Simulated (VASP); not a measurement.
**HoS: single point with LDA+U**

The system is HoS.

```xyz
2
Lattice="0.0000 2.7305 2.7305 2.7305 0.0000 2.7305 2.7305 2.7305 0.0000" Properties=species:S:1:pos:R:3 pbc="T T T"
Ho    2.7305    2.7305    2.7305
S     0.0000    0.0000    0.0000
```

The cell comes from a database or a generator and needn't be the stable form of this composition.

* Program: VASP 6.6.1
* Task: single point
* Functional: LDA
* Potentials or basis: VASP PAW PBE potentials, release 64 (Ho, S)
* Cutoff: 520 eV
* k mesh: 6 × 6 × 6
* Occupations: gaussian, width 0.05 eV
* Spin: collinear spin, twin_end start
* Starting moments: [3.55, -0.02] μB
* Hubbard terms: Ho f U = 2.0 eV, J = 0.9 eV

```yaml
Pressure: -1.6 GPa
Band_gap_on_the_k_mesh: none (metal or under the smearing width)
Net_moment: 3.48 μB per cell
Site_moments: Ho +3.51; S -0.01 μB
Valence_electrons_inside_the_program's_atomic_spheres: Ho 18.59; S 3.75
```

Levels at points of the mesh, in eV from the Fermi level:
Spin up:
| k point | band 13 | band 14 | band 15 | band 16 | band 17 | band 18 |
| --- | --- | --- | --- | --- | --- | --- |
| (0.00, 0.00, 0.00) | -2.40 | -2.40 | -2.40 | 0.50 | 0.50 | 0.50 |
| (0.50, 0.00, 0.00) | -3.07 | -3.07 | -2.98 | 2.84 | 3.63 | 3.90 |
| (0.50, 0.50, 0.00) | -3.06 | -2.65 | -2.65 | -1.82 | 2.87 | 3.28 |
Spin down:
```
           k point  band 9  band 10  band 11  band 12  band 13  band 14  band 15  band 16
(0.00, 0.00, 0.00)   -1.99    -1.99    -1.99     0.59     0.59     0.59     0.66     0.66
(0.50, 0.00, 0.00)   -2.11    -2.11    -1.98    -0.01     0.15     0.15     1.23     3.21
(0.50, 0.50, 0.00)   -2.09    -1.86    -1.86    -1.73     0.12     0.30     0.30     1.33
```

Eigenvalues of the final occupation matrices:
```
    site  spin  trace                         eigenvalues
site 1 f     1   6.92  0.99 0.99 0.99 0.99 0.99 0.99 0.99
site 1 f     2   3.38  0.01 0.14 0.14 0.14 0.98 0.98 0.98
```

It took 49 s on 1 thread of Intel(R) Xeon(R) Platinum 8488C (Sapphire Rapids), with other jobs on the host, peak memory 0.18 GiB.

Caveat: the magnetic or orbital state may not be the lowest; the PAW data sets were made with another functional, which shifts forces and pressure a little; spin-orbit coupling is left out, which moves the levels of the heavy elements. The state reached can hang on the start; a lower one may exist.
